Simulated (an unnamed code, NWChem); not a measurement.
**Computed against measured: dipole moment**

10 molecules with oxygen; the dipole moment in D, computed less measured. Shapes, held fixed at every level: PBE0-D4/def2-TZVP. No vibrational averaging. Dipoles are compared by magnitude; molecules under 1 D, whose direction can flip, are left out. Programs: unnamed code, NWChem 7.3.0. A level may come from different programs for different species; with the same settings they agree closely. Measured values: NIST CCCBDB.

Levels: A = HF/def2-SVP; B = r2SCAN-D4/def2-TZVPP; C = PBE0/def2-SVP; D = wB97M-V/def2-TZVPP.

```
                  molecule  measured      A      B      C      D
   NOF (nitrosyl fluoride)      1.81  -0.24  -0.48  -0.56  -0.36
      C2H2O (SMILES C=C=O)      1.42  +0.26  -0.01  -0.07  -0.02
SCl2O2 (sulfuryl chloride)      1.81  +0.48  -0.13  -0.18  +0.14
 SO2F2 (sulfuryl fluoride)      1.12  +0.01  +0.02  -0.08  +0.04
           C2H4O (oxirane)      1.89  +0.47  -0.11  +0.04  -0.01
          C3H3NO (oxazole)      1.50  +0.02  +0.07  +0.05  +0.07
    C3H4O (cyclopropanone)      2.67  +0.51  +0.22  +0.02  +0.27
    C2H6O (dimethyl ether)      1.30  +0.26  -0.15   0.00  -0.08
   C3H6O (propylene oxide)      2.01  +0.37  -0.16  -0.04  -0.08
           C3H6O (acetone)      2.88  +0.40  +0.09  -0.01  +0.11
```

Q: Which level does best on this set, which worst, and which err to one side?

A: 
| level | kind | mean error | mean absolute error | worst case |
| --- | --- | --- | --- | --- |
| HF/def2-SVP | Hartree–Fock | +0.254 | 0.302 | C3H4O |
| r2SCAN-D4/def2-TZVPP | meta-GGA | -0.064 | 0.144 | NOF |
| PBE0/def2-SVP | global hybrid | -0.083 | 0.105 | NOF |
| wB97M-V/def2-TZVPP | range-separated hybrid | +0.008 | 0.118 | NOF |

On this set PBE0/def2-SVP has the smallest mean absolute error and HF/def2-SVP the largest. HF/def2-SVP is too high in 9 of 10; PBE0/def2-SVP is too low in 6 of 10. The levels differ in basis as well as in method. The tabulated value of NOF is in doubt (older tables, estimates, or at odds with other calculations) and kept here. Over the 9 molecules whose values aren't doubted the mean absolute errors are A 0.309; B 0.107; C 0.054; D 0.091. The smallest two are near a tie. The set is small.

Time and hardware: timed runs behind this, on various AMD EPYC, Arm Neoverse and Intel Xeon processors (where recorded). Of these: r2SCAN-D4/def2-TZVPP single point in the unnamed code (10 runs, 3 to 10 atoms), 1.2 to 8.5 s each on 2 to 4 threads; wB97M-V/def2-TZVPP single point in the unnamed code (10 runs, 3 to 10 atoms), 2.1 to 19 s each on 2 to 4 threads; PBE0-D4/def2-TZVP vibrational analysis in the unnamed code (10 runs, 3 to 10 atoms), 9 s to 3.2 min each on 2 to 4 threads. Some hosts were shared with other jobs. The unnamed code was a development build.
